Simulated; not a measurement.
CsI (rocksalt), relaxed with r2SCAN in a PAW code. The symmetry is Fm-3m (No. 225, cubic); conventional cell a = 7.786 Å, 59.01 Å³ an atom. Cs has 6 I at 3.89 Å; I has 6 Cs at 3.89 Å.

The axes x, y and z are those of this cell:
```
Cs I
1.0
     0.00000    3.89321    3.89321
     3.89321    0.00000    3.89321
     3.89321    3.89321    0.00000
Cs I
1 1
Cartesian
  0.0000 0.0000 0.0000
  3.8932 3.8932 3.8932
```

Unstrained: The PBE gap is direct at Γ: 3.925 eV. The r2SCAN gap is direct at Γ: 4.477 eV. With HSE06 the gap is 4.886 eV and direct, at Γ. Meshes: PBE 6×6×6, r2SCAN 6×6×6, HSE06 4×4×4. Strains are changes of length per length. After each strain the atoms were relaxed again with r2SCAN within the symmetry that the strain leaves, so tilts or polar shifts that break it weren't tested; points keep the names that they have in the unstrained zone. Spin-unpolarised throughout. Whether this structure exists isn't addressed.

**Question.** For epitaxial +4.52 % in the plane normal to [111], how far does the free direction move, and what happens to the gap?

**Answer.** The normal strain at zero normal stress is -6.47 %, 1.43 of the in-plane strain with the sign turned. PBE: the gap goes from 3.925 to 3.755 eV (-0.170 eV); with r2SCAN the top three valence levels at Γ, degenerate before, become 1+2 from the top over 118 meV. r2SCAN: the gap goes from 4.477 to 4.306 eV (-0.171 eV). HSE06: the gap goes from 4.886 to 4.709 eV (-0.177 eV).

**Question.** Apply uniaxial +1.79 % along x, other directions held. How far does the gap move, against the unstrained cell?

**Answer.** PBE: the gap goes from 3.925 to 3.881 eV (-0.044 eV); with r2SCAN the top three valence levels at Γ, degenerate before, become 2+1 from the top over 21 meV. r2SCAN: the gap goes from 4.477 to 4.431 eV (-0.046 eV). HSE06: the gap goes from 4.886 to 4.839 eV (-0.047 eV). The r2SCAN energy rises by 1.3 meV an atom.

**Question.** Estimate what uniaxial +2.56 % along z, other directions held does to the gap.

**Answer.** PBE: the gap goes from 3.925 to 3.862 eV (-0.063 eV); with r2SCAN the top three valence levels at Γ, degenerate before, become 2+1 from the top over 28 meV. r2SCAN: the gap goes from 4.477 to 4.412 eV (-0.065 eV). HSE06: the gap goes from 4.886 to 4.819 eV (-0.067 eV). The r2SCAN energy rises by 2.5 meV an atom.

No spin-orbit coupling is included; it can move band edges with weight on the heavy atoms by tenths of an eV.

The meshes of the hybrids are coarse, so their gaps aren't converged to the digits shown.

The splittings at Γ are without spin-orbit coupling, which regroups them where it is of like size or larger.

Run times: 15 timed runs behind this (inputs of 2 atoms) took 1.2 to 52 s of wall time each (median 3 s), on 2 to 4 threads (processor not recorded). For example: PBE single point (3 runs), 1.2 s each on 4 threads; PBE band structure, 2.4 s on 2 threads; r2SCAN single point (4 runs), 2.8 to 4 s each on 2 to 4 threads; PBE relaxation, 3 s on 2 threads; r2SCAN relaxation, 11 s on 2 threads; HSE06 single point (4 runs), 27 to 52 s each on 2 to 4 threads. The times give a sense of scale, and aren't a controlled comparison. The program was a development build.
